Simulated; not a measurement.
A plane-wave DFT run (scalar-relativistic PAW potentials unless the input names others): input and command.

```yaml
crystal:
  lattice:
    - [4.2006235584, 0.0, 0.0]
    - [0.0, 4.2006235584, 0.0]
    - [0.0, 0.0, 4.2006235584]
  atoms:
    - { symbol: "Y", position: [0.0, 0.0, 0.0] }
    - { symbol: B, position: [0.5, 0.5, 0.5] }
    - { symbol: Rh, position: [0.5, 0.5, 0.0] }
    - { symbol: Rh, position: [0.0, 0.5, 0.5] }
    - { symbol: Rh, position: [0.5, 0.0, 0.5] }
basis:
  ecutwfc: 420
kpoints:
  mp_grid: { grid: [10, 9, 11] }
hamiltonian:
  xc: pbe
scf:
  occupations: { method: gaussian, width: 0.1 }
  max_iter: 50
output:
  forces: true
  eigenvalues: true
  stress: true
```

```bash
dft run input.yaml --threads 1 --pin off --max-ram 2560MiB --backend cpu --events-out ev --progress --plain --runs-dir out
```

Abridged log:
```
Warning: crystal.symmetry: narrowed to the stabiliser of the k-point mesh — unitary ops 48 → 8; excluded 40 operations that carry a point of the 10×9×11 mesh (shift [0, 0, 0]) off the mesh (the run samples exactly the mesh kpoints.mp_grid names, as under crystal.symmetry.detect: false, and its converged state has the mesh's symmetry, not the crystal's; ε∞, the Born charges and the force constants of a linear response (`dielectric:` by the response, `phonons.method: dfpt`) are averaged over those of the crystal's operations that the state keeps within a tolerance, where `mesh_tensors`, `unavera ...
Basis set: ecut = 420 eV, 1419 PW (Γ), exchange–correlation on 60×60×60 points (8 copies of the dense FFT grid, shifted against one another)
Bands: 39, of which v1, the nominal top of the filled ones, is band 33 counted from 1 (32 counted from 0)
Symmetry: 8 space group operations
k-points: 180 of 990
SCF iter   1: F=—  HF=-23217.154679 eV  |F-HF|=—  |Δ(HF+E_count)|=         —  Δρ=4.56e-3  dr2=1.23e-2  ethr=1.77e-3  ⟨swp⟩=5.5  Hψ=24258  notcnv=0
SCF iter   2: F=—  HF=-23217.155740 eV  |F-HF|=—  |Δ(HF+E_count)|=   1.06e-3  Δρ=1.94e-3  dr2=1.78e-3  ethr=1.89e-5  ⟨swp⟩=1.6  Hψ=9574  notcnv=0
SCF iter   3: F=—  HF=-23217.155862 eV  |F-HF|=—  |Δ(HF+E_count)|=   1.23e-4  Δρ=4.27e-4  dr2=7.03e-5  ethr=2.73e-6  ⟨swp⟩=2.1  Hψ=8768  notcnv=0
SCF iter   4: F=—  HF=-23217.155938 eV  |F-HF|=—  |Δ(HF+E_count)|=   7.58e-5  Δρ=6.76e-5  dr2=2.40e-6  ethr=1.08e-7  ⟨swp⟩=2.1  Hψ=9487  notcnv=0
SCF iter   5: F=—  HF=-23217.155939 eV  |F-HF|=—  |Δ(HF+E_count)|=   3.37e-7  Δρ=2.00e-5  dr2=3.40e-7  ethr=3.70e-9  ⟨swp⟩=2.5  Hψ=11669  notcnv=0
SCF iter   6: F=-23217.155938 eV  HF=-23217.155939 eV  |F-HF|=1.01e-8  |Δ(HF+E_count)|=   2.12e-8  Δρ=5.59e-6  dr2=2.11e-8  ethr=1.54e-10  ⟨swp⟩=7.0  Hψ=25487  notcnv=0
SCF 1 converged in 6 iterations: F = -23217.155938 eV  dr2 = 2.11e-8
SCF converged after 6 iterations
Free energy (F): -23217.155938 eV
Harris-Foulkes:  -23217.155939 eV  (|F-HF|=1.01e-8)
Internal energy: -23217.135812 eV  (E = F + TS)
E sigma→0 (E₀):  -23217.145875 eV
Entropy (-TS):   -0.020126 eV (-4.025 meV/atom)
Fermi energy:    17.127924 eV
--- Forces (eV/Å), atoms counted from 1 ---
  atom   1  Y      0.00000000     0.00000000     0.00000000
  atom   2  B      0.00000000     0.00000000     0.00000000
  atom   3  Rh     0.00000000     0.00000000     0.00000000
  atom   4  Rh     0.00000000     0.00000000     0.00000000
  atom   5  Rh     0.00000000     0.00000000     0.00000000
--- Stress (GPa, compression-positive) ---
       -0.057693       0.000000       0.000000
        0.000000      -0.044615       0.000000
        0.000000       0.000000      -0.044600
  P = ⅓ Tr σ = -0.0490 GPa (-0.490 kbar)
```

One setting here is unusual or wrong in general: a mesh that breaks the symmetry (kpoints.mp_grid.grid: [10, 10, 10] → [10, 9, 11]). For this cell it did little harm to the result: the run converged in 6 SCF iterations with an energy at zero smearing 0.05 meV/atom above the reference's, pressure -0.05 GPa, largest force 0.000 eV/Å, no gap on the mesh. The program drops the symmetry operations that the mesh breaks, which leaves more k-points to solve, 180 here. A reference run on usual settings, whose relaxation ended at this geometry, converged, and the end of its own relaxation has pressure -0.05 GPa, largest force 0.000 eV/Å, no gap on the mesh.

The run took 20 s on 1 thread of Arm Neoverse V2, on a shared host, peak memory 0.59 GiB.